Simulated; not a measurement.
# What settings do to one calculation: Te started on a Si site in 4H-SiC, 32 atoms, charge 0

unnamed code (PAW, plane waves), atoms fixed. The base input:

```yaml
crystal:
  lattice:
    - [6.156136, 0.000000, 0.000000]
    - [0.000000, 5.331370, 0.000000]
    - [0.000000, 0.000000, 10.075947]
  atoms:
    - { symbol: Si, position: [0.002102, 0.994008, 0.503008] }
    - { symbol: Si, position: [0.500377, 0.006829, 0.501082] }
    - { symbol: Si, position: [0.746481, 0.500845, 0.501259] }
    - { symbol: Si, position: [0.001450, 0.342700, 0.250598] }
    - { symbol: Si, position: [0.496761, 0.335646, 0.253204] }
    - { symbol: Si, position: [0.245328, 0.834192, 0.251490] }
    - { symbol: Si, position: [0.752943, 0.837637, 0.253556] }
    - { symbol: Si, position: [0.251820, 0.166787, 0.753417] }
    - { symbol: Si, position: [0.007385, 0.661304, 0.752040] }
    - { symbol: Si, position: [0.744617, 0.164779, 0.744950] }
    - { symbol: Si, position: [0.499238, 0.671135, 0.749638] }
    - { symbol: Si, position: [0.006224, 0.994976, 0.000384] }
    - { symbol: Si, position: [0.502591, 0.000597, 0.001242] }
    - { symbol: Si, position: [0.252925, 0.500247, 0.998602] }
    - { symbol: Si, position: [0.749858, 0.504086, 0.998611] }
    - { symbol: Te, position: [0.250739, 0.495156, 0.496099] }
    - { symbol: C, position: [0.003817, 0.000224, 0.186838] }
    - { symbol: C, position: [0.506224, 0.003999, 0.188297] }
    - { symbol: C, position: [0.248358, 0.505522, 0.186147] }
    - { symbol: C, position: [0.750149, 0.497663, 0.188466] }
    - { symbol: C, position: [0.004106, 0.004721, 0.685981] }
    - { symbol: C, position: [0.498207, 0.996877, 0.685002] }
    - { symbol: C, position: [0.248078, 0.498121, 0.686746] }
    - { symbol: C, position: [0.750413, 0.499714, 0.685089] }
    - { symbol: C, position: [0.003886, 0.340850, 0.437036] }
    - { symbol: C, position: [0.499082, 0.336095, 0.439512] }
    - { symbol: C, position: [0.247286, 0.832039, 0.437715] }
    - { symbol: C, position: [0.752831, 0.833546, 0.439728] }
    - { symbol: C, position: [0.251146, 0.164295, 0.935564] }
    - { symbol: C, position: [0.999372, 0.666101, 0.936237] }
    - { symbol: C, position: [0.743089, 0.166504, 0.937215] }
    - { symbol: C, position: [0.498903, 0.666074, 0.937218] }
kpoints:
  mp_grid: { grid: [2, 2, 2], shift: [0.5, 0.5, 0.5] }
hamiltonian:
  xc: pbesol
scf:
  occupations: { method: fermi_dirac, width: 0.01 }
output:
  forces: true
  eigenvalues: true
  stress: true
  populations: true
```

Command:

```sh
dft run in.yaml --threads 8 --pin off --max-ram 13300MiB --runs-dir r --events-out ev --progress --plain
```

It converged in 9 iterations and 7.9 s of wall time on 8 threads of a Platinum 8259CL processor, on a host shared with other runs; peak host memory 1 GiB; largest force component 5.48 eV/Å, pressure 9.44 GPa. The cutoff was the default, 420 eV. The base isn't a converged reference: it has few k points, and its atoms are unrelaxed. Each run below changes the keys shown and caps the iterations.

| run | changed | ending | iterations | free energy less the base (meV per atom) | rms change of forces (eV/Å) | change of pressure (GPa) | wall time (s, shared host) |
| --- | --- | --- | --- | --- | --- | --- | --- |
| 1 | max_iter 6, accuracy high, total_charge 1 | not converged | – | – | – | – | – |
| 2 | initial_magnetization 1, n_extra_bands 4, max_iter 100 | converged | 23 | 0.0 | 0.016 | -0.03 | 10 CPU |
| 3 | mixing beta 0.03, accuracy low (cutoff and grids as in the base), max_iter 80 | converged | 11 | 0.0 | 0.000 | 0.00 | 2.7 CPU |
| 4 | dr2_threshold 0.0001, max_iter 80 | converged | 6 | 0.0 | 0.001 | 0.00 | 2.6 CPU |
| 5 | mixing beta 0.4, max_iter 6, mixing algorithm anderson | not converged | – | – | – | – | – |
| 6 | n_extra_bands 0, ecutwfc 350 eV, max_iter 6 | refused | – | – | – | – | – |
| 7 | mixing algorithm linear, max_iter 50 | refused | – | – | – | – | – |
| 8 | max_iter 14, k points a 1×1×2 mesh centred on Γ | converged | 11 | 106.2 | 0.424 | -1.80 | 1.4 CPU |
| 9 | xc revpbe, occupations fixed, max_iter 70 | converged | 9 | other zero | 0.076 | 6.17 | 2.8 CPU |
| 10 | ecutwfc 550 eV, max_iter 60, total_charge -1 | converged | 9 | other zero | 0.231 | -1.92 | 9.6 CPU |

«Other zero»: another functional, charge or dispersion term moves the zero of energy, so the difference says nothing of accuracy.

Problem. Which changes leave the result alone, and which of the same physical model moves the forces most?

Solution. The forces move by under 0.002 eV/Å in runs 3, 4. Run 8 (max_iter 14, k points a 1×1×2 mesh centred on Γ) moves them most among the runs with the same functional, charge and dispersion term, by 0.424 eV/Å.

Problem. Why did some runs give no result?

Solution. - run 1: did not converge after 6 iterations: dr2 = 2.63e-6 (threshold 1.00e-7), under the density mixer `msr1`, which `scf.mixing.algorithm: auto` chose by the deck's other keys (type `scf.mixing.algorithm: msr1` to keep it);
- run 5: did not converge after 6 iterations: dr2 = 1.04e-4 (threshold 1.00e-7), under the density mixer `anderson`;
- run 6: inconsistent input (scf.n_extra_bands, scf.occupations.method): n_bands = 70 leaves no empty band above the 70 bands per channel that the deck's 140 electrons occupy, and the occupations search for the Fermi level (a smearing at a finite width, or …
- run 7: YAML parse error: error: line 46 column 24: unknown variant `linear`, expected one of auto, anderson, broyden, msr1

Hardware used for the timed runs behind this: 8 threads of Intel Xeon Platinum 8259CL. The machines were shared, and the program was a development build.
